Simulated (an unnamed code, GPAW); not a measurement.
# The basis that the transmission of N2 in line between two Al chains needs, part 2 of 3

Aim: T(E), conductance and thermopower of N2 in line between two Al chains, and what cheaper settings cost in accuracy.

GPAW 26.7.0 and the unnamed code; unnamed-code plane waves; Landauer transmission by layers, zero bias (the session's first sound run).

So far, transmission at the Fermi level (one spin): step 2 (plane waves, PBE) 1.80. Also open channels of the lead at the Fermi level (one spin): step 2 2.

## 3. GPAW, dzp

The script solves lead and junction separately, takes H and S in the orbital basis, and joins semi-infinite leads through their self-energies; the dzp basis is the working standard.

This step: GPAW LCAO, PAW setups; Landauer transmission from Green's functions with principal layers (ASE), zero bias (GPAW 26.7.0).

Input file run.py:

```python
import json
import numpy as np
from ase import Atoms
from ase.transport.calculators import TransportCalculator
from gpaw import GPAW, FermiDirac
from gpaw.lcao.tools import get_lcao_hamiltonian
from scipy.linalg import eigh

# The junction with lead layers at both ends, along the third cell vector
device = Atoms(
    ['Al', 'Al', 'Al', 'Al', 'Al', 'Al', 'N', 'N', 'Al', 'Al', 'Al', 'Al', 'Al', 'Al'],
    positions=[
        [4.50000, 4.50000, 1.20000],
        [4.50000, 4.50000, 3.60000],
        [4.50000, 4.50000, 6.00000],
        [4.50000, 4.50000, 8.40000],
        [4.50000, 4.50000, 10.80000],
        [4.50000, 4.50000, 13.20000],
        [4.50000, 4.50000, 14.93130],
        [4.50000, 4.50000, 16.07130],
        [4.50000, 4.50000, 17.80260],
        [4.50000, 4.50000, 20.20260],
        [4.50000, 4.50000, 22.60260],
        [4.50000, 4.50000, 25.00260],
        [4.50000, 4.50000, 27.40260],
        [4.50000, 4.50000, 29.80260]],
    cell=[[9.0, 0.0, 0.0], [0.0, 9.0, 0.0], [0.0, 0.0, 31.0026]],
    pbc=True)

# One principal layer of the lead: the first 4 atoms of the device
lead = Atoms(
    ['Al', 'Al', 'Al', 'Al'],
    positions=[
        [4.50000, 4.50000, 1.20000],
        [4.50000, 4.50000, 3.60000],
        [4.50000, 4.50000, 6.00000],
        [4.50000, 4.50000, 8.40000]],
    cell=[[9.0, 0.0, 0.0], [0.0, 9.0, 0.0], [0.0, 0.0, 9.6]],
    pbc=True)

settings = dict(mode='lcao', basis='dzp', xc='PBE', h=0.18,
                occupations=FermiDirac(0.1), maxiter=250,
                mixer=dict(beta=0.1, nmaxold=8, weight=100.0),
                convergence=dict(density=0.0001))
energies = np.arange(-2, 2 + 1e-9, 0.05)
eta = 0.0001
n1, n2 = 1, 1
# k and -k transmit alike, so half of the mesh across the current serves
mesh = [(i, j) for i in range(n1) for j in range(n2) if (i, j) <= (-i % n1, -j % n2)]
weights = np.array([1 if (i, j) == (-i % n1, -j % n2) else 2 for i, j in mesh]) / (n1 * n2)

# [... helper functions left out ...]
fermi_lead = ground_state(lead, (1, 1, 12), 'lead.txt')
fermi_device = ground_state(device, (1, 1, 3), 'device.txt')
# [... loop over the mesh left out, but for ...]
        # Shift the lead onto the potential of the device's first layer
        shift = ((H[:, 0, 0] - H0[:, 0, 0]) / S0[0, 0]).real.mean()
# [...]
kT = 8.617333e-5 * 300
bias = [0.1, 0.2, 0.5, 1.0, 1.5, 2.0]
# [... integrals and printing left out ...]
```

Started as:

```sh
$ OMP_NUM_THREADS=1 OPENBLAS_NUM_THREADS=2 python run.py
```

The log of the run:

```text
basis functions: device 182, principal layer 52
Fermi level: lead -3.1259 eV, device -3.0750 eV; lead shifted by -0.0089 eV
largest coupling past the next layer 1.20e-15 eV, largest misfit of the first layer 0.035 eV
  E-E_F (eV)   T (one spin)  [channel counts left out]
    -2.000    5.7429e-03
    -1.950    5.3749e-03
    -1.900    4.9996e-03
    -1.850    4.6172e-03
    -1.800    4.2280e-03
    -1.750    3.8321e-03
    -1.700    3.4296e-03
    -1.650    3.0205e-03
    -1.600    2.6045e-03
    -1.550    2.1813e-03
    -1.500    1.7506e-03
    -1.450    1.3117e-03
    -1.400    8.6375e-04
    -1.350    4.0597e-04
    -1.300    1.6963e-09
    -1.250    5.3743e-11
[...]
1.650    1.4193e+00
     1.700    1.4147e+00
     1.750    1.4111e+00
     1.800    1.4085e+00
     1.850    1.4069e+00
     1.900    1.4061e+00
     1.950    1.4061e+00
     2.000    1.4067e+00
conductance at 300 K: 1.7719 G0 a cell; thermopower 0.1144 uV/K
current from the zero-bias T(E) at 0.1 V: 13.717 uA
current from the zero-bias T(E) at 0.2 V: 27.365 uA
current from the zero-bias T(E) at 0.5 V: 66.994 uA
current from the zero-bias T(E) at 1.0 V: 111.61 uA
current from the zero-bias T(E) at 1.5 V: 140.32 uA
current from the zero-bias T(E) at 2.0 V: 170.55 uA
```

Numbers from this step:

- conductance: 1.772 G₀
- largest coupling past the next principal layer: 1.20e-15 eV
- largest misfit of the first principal layer: 0.03473 eV
- shift that aligns the lead: -0.008870 eV
- basis functions of the junction: 182
- basis functions of a principal layer: 52
- transmission at the Fermi level (one spin): 1.776

One spin. The transmission, zone mean by energy, zero at the Fermi level:

| energy (eV) | transmission, zone mean |
| --- | --- |
| -2.00 | 0.00574 |
| -1.90 | 0.00500 |
| -1.80 | 0.00423 |
| -1.70 | 0.00343 |
| -1.55 | 0.00218 |
| -1.45 | 0.00131 |
| -1.35 | 4.1e-4 |
| -1.25 | 5.4e-11 |
| -1.15 | 9.9e-12 |
| -1.05 | 6.4e-12 |
| -0.90 | 5.4e-12 |
| -0.80 | 5.2e-12 |
| -0.70 | 5.1e-12 |
| -0.60 | 5.4e-10 |
| -0.50 | 4.5e-10 |
| -0.40 | 0.240 |
| -0.25 | 1.62 |
| -0.15 | 1.74 |
| -0.05 | 1.77 |
| 0.00 | 1.78 |
| 0.05 | 1.77 |
| 0.15 | 1.74 |
| 0.25 | 1.68 |
| 0.40 | 1.59 |
| 0.50 | 1.53 |
| 0.60 | 1.48 |
| 0.70 | 1.45 |
| 0.80 | 1.43 |
| 0.90 | 1.42 |
| 0.95 | 1.99 |
| 1.05 | 1.65 |
| 1.15 | 1.55 |
| 1.25 | 1.51 |
| 1.35 | 1.47 |
| 1.45 | 1.45 |
| 1.55 | 1.43 |
| 1.70 | 1.41 |
| 1.80 | 1.41 |
| 1.90 | 1.41 |
| 2.00 | 1.41 |

Not self-consistent under bias; the bias window is split evenly. Current through one cell, from the zero-bias transmission against bias:

| bias (V) | current through one cell, from the zero-bias transmission (μA) |
| --- | --- |
| 0.100 | 13.7 |
| 0.200 | 27.4 |
| 0.500 | 67.0 |
| 1.000 | 112 |
| 1.500 | 140 |
| 2.000 | 171 |

Transmission of the three most open eigenchannels against energy, zero at the Fermi level:

| energy (eV) | channel 1 | channel 2 | channel 3 |
| --- | --- | --- | --- |
| -2.00 | 0.00574 | 5.2e-12 | 0 |
| -1.90 | 0.00500 | 5.1e-12 | 0 |
| -1.80 | 0.00423 | 5.0e-12 | 0 |
| -1.70 | 0.00343 | 5.0e-12 | 0 |
| -1.55 | 0.00218 | 4.9e-12 | 0 |
| -1.45 | 0.00131 | 4.8e-12 | 0 |
| -1.35 | 4.1e-4 | 4.7e-12 | 0 |
| -1.25 | 4.9e-11 | 4.8e-12 | 0 |
| -1.15 | 5.1e-12 | 4.9e-12 | 0 |
| -1.05 | 4.9e-12 | 1.5e-12 | 0 |
| -0.90 | 4.9e-12 | 0 | 0 |
| -0.80 | 4.9e-12 | 0 | 0 |
| -0.70 | 4.9e-12 | 0 | 0 |
| -0.60 | 2.7e-10 | 2.7e-10 | 4.8e-12 |
| -0.50 | 2.2e-10 | 2.2e-10 | 4.8e-12 |
| -0.40 | 0.120 | 0.120 | 4.8e-12 |
| -0.25 | 0.809 | 0.809 | 4.8e-12 |
| -0.15 | 0.869 | 0.869 | 4.8e-12 |
| -0.05 | 0.887 | 0.887 | 4.8e-12 |
| 0.00 | 0.888 | 0.888 | 4.8e-12 |
| 0.05 | 0.885 | 0.885 | 4.9e-12 |
| 0.15 | 0.868 | 0.868 | 5.0e-12 |
| 0.25 | 0.840 | 0.840 | 5.2e-12 |
| 0.40 | 0.793 | 0.793 | 5.5e-12 |
| 0.50 | 0.765 | 0.765 | 9.5e-12 |
| 0.60 | 0.742 | 0.742 | 3.8e-11 |
| 0.70 | 0.727 | 0.727 | 2.9e-10 |
| 0.80 | 0.716 | 0.716 | 9.6e-9 |
| 0.90 | 0.709 | 0.709 | 3.0e-5 |
| 1.05 | 0.702 | 0.702 | 0.246 |
| 1.15 | 0.697 | 0.697 | 0.159 |
| 1.25 | 0.693 | 0.693 | 0.119 |
| 1.35 | 0.688 | 0.688 | 0.0963 |
| 1.45 | 0.684 | 0.684 | 0.0811 |
| 1.55 | 0.681 | 0.681 | 0.0702 |
| 1.70 | 0.678 | 0.678 | 0.0586 |
| 1.80 | 0.678 | 0.678 | 0.0527 |
| 1.90 | 0.679 | 0.679 | 0.0478 |
| 2.00 | 0.682 | 0.682 | 0.0436 |

At the Fermi level T is 1.78 against 1.80 in plane waves. Couplings past the next layer reach 1.2e-15 eV, small enough to drop; the matrix elements of the cell's first layer differ from the bulk lead's by up to 0.035 eV. That layer keeps its own values in the calculation, and only beyond it is the lead taken as perfect. The Fermi levels of lead and junction count from different zeros of potential, one for each periodic cell; with both set to zero, the small remaining shift is what aligns them. By hand: G = 1.772 × 77.48 μS = 137 μS, a resistance of 7.28 kΩ; at 0.1 V a linear junction would pass 13.7 μA, and the integral over the bias window gives 13.7 μA.

## 4. Single-zeta polarised basis

The second zeta is dropped, the polarisation orbitals stay.

run.py, as its differences from that of step 3:

```diff
@@ -40,3 +40,3 @@
 
-settings = dict(mode='lcao', basis='dzp', xc='PBE', h=0.18,
+settings = dict(mode='lcao', basis='szp(dzp)', xc='PBE', h=0.18,
                 occupations=FermiDirac(0.1), maxiter=250,
```

The log of the run:

```text
basis functions: device 126, principal layer 36
Fermi level: lead -3.5822 eV, device -3.5598 eV; lead shifted by -0.0104 eV
largest coupling past the next layer 1.11e-15 eV, largest misfit of the first layer 0.031 eV
  E-E_F (eV)   T (one spin)  [channel counts left out]
    -2.000    5.9073e-03
    -1.950    5.4680e-03
    -1.900    5.0195e-03
    -1.850    4.5621e-03
    -1.800    4.0959e-03
    -1.750    3.6206e-03
    -1.700    3.1360e-03
    -1.650    2.6419e-03
    -1.600    2.1375e-03
    -1.550    1.6222e-03
    -1.500    1.0951e-03
    -1.450    5.5512e-04
    -1.400    1.5338e-06
    -1.350    7.5331e-11
    -1.300    1.7570e-11
    -1.250    6.8037e-12
[...]
1.650    1.2465e+00
     1.700    1.2445e+00
     1.750    1.2437e+00
     1.800    1.2438e+00
     1.850    1.2449e+00
     1.900    1.2468e+00
     1.950    1.2495e+00
     2.000    1.2527e+00
conductance at 300 K: 1.6865 G0 a cell; thermopower 0.3335 uV/K
current from the zero-bias T(E) at 0.1 V: 13.053 uA
current from the zero-bias T(E) at 0.2 V: 26.016 uA
current from the zero-bias T(E) at 0.5 V: 63.102 uA
current from the zero-bias T(E) at 1.0 V: 100.55 uA
current from the zero-bias T(E) at 1.5 V: 127.62 uA
current from the zero-bias T(E) at 2.0 V: 158.8 uA
```

This step gave:

```yaml
conductance: 1.687 G₀
largest_coupling_past_the_next_principal_layer: 1.11e-15 eV
largest_misfit_of_the_first_principal_layer: 0.03058 eV
shift_that_aligns_the_lead: -0.01037 eV
basis_functions_of_the_junction: 126
basis_functions_of_a_principal_layer: 36
transmission_at_the_fermi_level_one_spin: 1.692
```

One spin. Table of transmission, zone mean by energy, zero at the Fermi level:

| energy (eV) | transmission, zone mean |
| --- | --- |
| -2.000 | 0.00591 |
| -1.800 | 0.00410 |
| -1.600 | 0.00214 |
| -1.400 | 1.5e-6 |
| -1.200 | 3.3e-12 |
| -1.000 | 0 |
| -0.800 | 0 |
| -0.600 | 1.7e-12 |
| -0.400 | 4.3e-8 |
| -0.200 | 1.59 |
| 0.000 | 1.69 |
| 0.200 | 1.60 |
| 0.400 | 1.43 |
| 0.600 | 1.30 |
| 0.750 | 2.08 |
| 0.800 | 1.84 |
| 1.000 | 1.41 |
| 1.200 | 1.32 |
| 1.400 | 1.27 |
| 1.600 | 1.25 |
| 1.800 | 1.24 |
| 2.000 | 1.25 |

Not self-consistent under bias; the bias window is split evenly. Table of current through one cell, from the zero-bias transmission by bias:

| bias (V) | current through one cell, from the zero-bias transmission (μA) |
| --- | --- |
| 0.100 | 13.1 |
| 0.200 | 26.0 |
| 0.500 | 63.1 |
| 1.000 | 101 |
| 1.500 | 128 |
| 2.000 | 159 |

The transmission of the three most open eigenchannels by energy, zero at the Fermi level:

| energy (eV) | channel 1 | channel 2 | channel 3 |
| --- | --- | --- | --- |
| -2.00 | 0.00591 | 0 | 0 |
| -1.90 | 0.00502 | 0 | 0 |
| -1.80 | 0.00410 | 0 | 0 |
| -1.70 | 0.00314 | 0 | 0 |
| -1.55 | 0.00162 | 0 | 0 |
| -1.45 | 5.6e-4 | 0 | 0 |
| -1.35 | 7.5e-11 | 0 | 0 |
| -1.25 | 6.8e-12 | 0 | 0 |
| -1.15 | 1.9e-12 | 0 | 0 |
| -1.05 | 0 | 0 | 0 |
| -0.90 | 0 | 0 | 0 |
| -0.80 | 0 | 0 | 0 |
| -0.70 | 0 | 0 | 0 |
| -0.60 | 0 | 0 | 0 |
| -0.50 | 6.7e-11 | 6.7e-11 | 0 |
| -0.40 | 2.2e-8 | 2.2e-8 | 0 |
| -0.25 | 0.742 | 0.742 | 0 |
| -0.15 | 0.825 | 0.825 | 0 |
| -0.05 | 0.846 | 0.846 | 0 |
| 0.00 | 0.846 | 0.846 | 0 |
| 0.05 | 0.841 | 0.841 | 0 |
| 0.15 | 0.817 | 0.817 | 1.5e-12 |
| 0.25 | 0.778 | 0.778 | 3.5e-12 |
| 0.40 | 0.715 | 0.715 | 2.1e-11 |
| 0.50 | 0.679 | 0.679 | 1.2e-10 |
| 0.60 | 0.652 | 0.652 | 1.6e-9 |
| 0.70 | 0.634 | 0.634 | 4.5e-7 |
| 0.80 | 0.622 | 0.622 | 0.598 |
| 0.90 | 0.614 | 0.614 | 0.286 |
| 1.05 | 0.606 | 0.606 | 0.168 |
| 1.15 | 0.601 | 0.601 | 0.135 |
| 1.25 | 0.597 | 0.597 | 0.114 |
| 1.35 | 0.592 | 0.592 | 0.1000 |
| 1.45 | 0.588 | 0.588 | 0.0898 |
| 1.55 | 0.586 | 0.586 | 0.0820 |
| 1.70 | 0.586 | 0.586 | 0.0733 |
| 1.80 | 0.587 | 0.587 | 0.0688 |
| 1.90 | 0.591 | 0.591 | 0.0651 |
| 2.00 | 0.595 | 0.595 | 0.0618 |

The conductance, 1.69 G₀, lies 4.8 % below that of the dzp run.

## 5. Minimal basis

One function for each valence shell of the setup, as for a first survey of a large system.

run.py, as its differences from that of step 4:

```diff
@@ -40,3 +40,3 @@
 
-settings = dict(mode='lcao', basis='szp(dzp)', xc='PBE', h=0.18,
+settings = dict(mode='lcao', basis='sz(dzp)', xc='PBE', h=0.18,
                 occupations=FermiDirac(0.1), maxiter=250,
```

The log of the run:

```text
basis functions: device 56, principal layer 16
Fermi level: lead -3.8293 eV, device -3.7596 eV; lead shifted by -0.0104 eV
largest coupling past the next layer 8.33e-16 eV, largest misfit of the first layer 0.033 eV
  E-E_F (eV)   T (one spin)  [channel counts left out]
    -2.000    2.3175e-03
    -1.950    1.8779e-03
    -1.900    1.4319e-03
[...]
1.950    1.6154e+00
     2.000    1.6261e+00
conductance at 300 K: 1.7537 G0 a cell; thermopower 0.1437 uV/K
current from the zero-bias T(E) at 0.1 V: 13.578 uA
current from the zero-bias T(E) at 0.2 V: 27.096 uA
current from the zero-bias T(E) at 0.5 V: 66.516 uA
current from the zero-bias T(E) at 1.0 V: 112.79 uA
current from the zero-bias T(E) at 1.5 V: 146.55 uA
current from the zero-bias T(E) at 2.0 V: 178.74 uA
```

Numbers from this step:

```yaml
conductance: 1.754 G₀
largest_coupling_past_the_next_principal_layer: 8.33e-16 eV
largest_misfit_of_the_first_principal_layer: 0.03314 eV
shift_that_aligns_the_lead: -0.01042 eV
basis_functions_of_the_junction: 56
basis_functions_of_a_principal_layer: 16
transmission_at_the_fermi_level_one_spin: 1.758
```

The conductance, 1.75 G₀, lies 1.0 % below that of the dzp run.

## 6. RPBE in the dzp basis: xc = "RPBE"

Back in the dzp basis, the functional changes from PBE to RPBE, to set the spread between functionals beside that between bases.

run.py, as its differences from that of step 5:

```diff
@@ -40,3 +40,3 @@
 
-settings = dict(mode='lcao', basis='sz(dzp)', xc='PBE', h=0.18,
+settings = dict(mode='lcao', basis='dzp', xc='RPBE', h=0.18,
                 occupations=FermiDirac(0.1), maxiter=250,
```

The log of the run:

```text
basis functions: device 182, principal layer 52
Fermi level: lead -3.0705 eV, device -3.0186 eV; lead shifted by -0.0079 eV
largest coupling past the next layer 1.45e-15 eV, largest misfit of the first layer 0.034 eV
  E-E_F (eV)   T (one spin)  [channel counts left out]
    -2.000    5.6374e-03
    -1.950    5.2679e-03
    -1.900    4.8918e-03
[...]
1.950    1.4170e+00
     2.000    1.4165e+00
conductance at 300 K: 1.7843 G0 a cell; thermopower 0.1026 uV/K
current from the zero-bias T(E) at 0.1 V: 13.814 uA
current from the zero-bias T(E) at 0.2 V: 27.56 uA
current from the zero-bias T(E) at 0.5 V: 67.521 uA
current from the zero-bias T(E) at 1.0 V: 112.52 uA
current from the zero-bias T(E) at 1.5 V: 141.66 uA
current from the zero-bias T(E) at 2.0 V: 171.28 uA
```

Numbers from this step:

* conductance: 1.784 G₀
* largest coupling past the next principal layer: 1.45e-15 eV
* largest misfit of the first principal layer: 0.03433 eV
* shift that aligns the lead: -0.007930 eV
* basis functions of the junction: 182
* basis functions of a principal layer: 52
* transmission at the Fermi level (one spin): 1.789

The conductance, 1.78 G₀, lies 0.7 % above that of the dzp run.

## 7. The ladder

Results by setting:

| no. | run | conductance (G₀) |
| --- | --- | --- |
| 1 | dzp | 1.772 |
| 2 | szp | 1.687 |
| 3 | sz | 1.754 |
| 4 | dzp RPBE | 1.784 |

## 8. The levels side by side

The curves are compared point by point over the common energies.

This step: comparison of transmission over codes and levels (GPAW 26.7.0).

Ladder, by row:

| step | code | T at the Fermi level (sum over the listed spins) | conductance (G0) | r.m.s. T(E) from the first | wall time (s) | peak memory (GiB) | threads |
| --- | --- | --- | --- | --- | --- | --- | --- |
| pw-pbe | unnamed code | 1.804 | - | 0 | 126 | 1.907 | 2 |
| dzp | GPAW | 1.776 | 1.772 | 0.09863 | - | - | 2 |
| szp | GPAW | 1.692 | 1.687 | 0.1609 | - | - | 2 |
| sz | GPAW | 1.758 | 1.754 | 0.1722 | - | - | 2 |
| dzp-RPBE | GPAW | 1.789 | 1.784 | 0.1272 | - | - | 2 |

Table of transmission, zone mean, sum over the listed spins by energy, zero at the Fermi level:

| energy (eV) | pw-pbe | dzp | szp | sz | dzp-RPBE |
| --- | --- | --- | --- | --- | --- |
| -2.0000 | 0.00514 | 0.00574 | 0.00591 | 0.00232 | 0.00564 |
| -1.7500 | 0.00348 | 0.00383 | 0.00362 | 4.9e-5 | 0.00373 |
| -1.5000 | 0.00171 | 0.00175 | 0.00110 | 1.4e-12 | 0.00167 |
| -1.2500 | 0 | 5.4e-11 | 6.8e-12 | 2.2e-13 | 4.6e-11 |
| -1.0000 | 0 | 5.9e-12 | 5.7e-13 | 9.6e-14 | 5.6e-12 |
| -0.7500 | 0 | 5.1e-12 | 2.0e-13 | 1.4e-13 | 4.9e-12 |
| -0.5000 | 0 | 4.5e-10 | 1.3e-10 | 9.4e-10 | 4.3e-10 |
| -0.2500 | 1.65 | 1.62 | 1.48 | 1.62 | 1.63 |
| 0.0000 | 1.80 | 1.78 | 1.69 | 1.76 | 1.79 |
| 0.2500 | 1.68 | 1.68 | 1.56 | 1.67 | 1.70 |
| 0.5000 | 1.52 | 1.53 | 1.36 | 1.53 | 1.55 |
| 0.6500 | 1.46 | 1.47 | 1.28 | 2.21 | 1.49 |
| 0.7500 | 1.42 | 1.44 | 2.08 | 1.78 | 1.46 |
| 0.9000 | 1.78 | 1.42 | 1.51 | 1.63 | 1.44 |
| 0.9500 | 1.61 | 1.99 | 1.45 | 1.60 | 1.43 |
| 1.0000 | 1.52 | 1.75 | 1.41 | 1.59 | 2.18 |
| 1.2500 | 1.38 | 1.51 | 1.31 | 1.56 | 1.55 |
| 1.5000 | 1.32 | 1.44 | 1.26 | 1.56 | 1.46 |
| 1.7500 | 1.29 | 1.41 | 1.24 | 1.58 | 1.43 |
| 2.0000 | 1.28 | 1.41 | 1.25 | 1.63 | 1.42 |

(Continued in part 3 of 3.)

[Logs are printed without paths, hosts, clocks, repeated set-up lines and the standing remarks that a program may print on its own settings, such as how far it seeks lower states.]

[Hosts, paths, dates, database ids (printed as entryN), source tags and the programs' standing remarks are cut or masked in the printed files.]
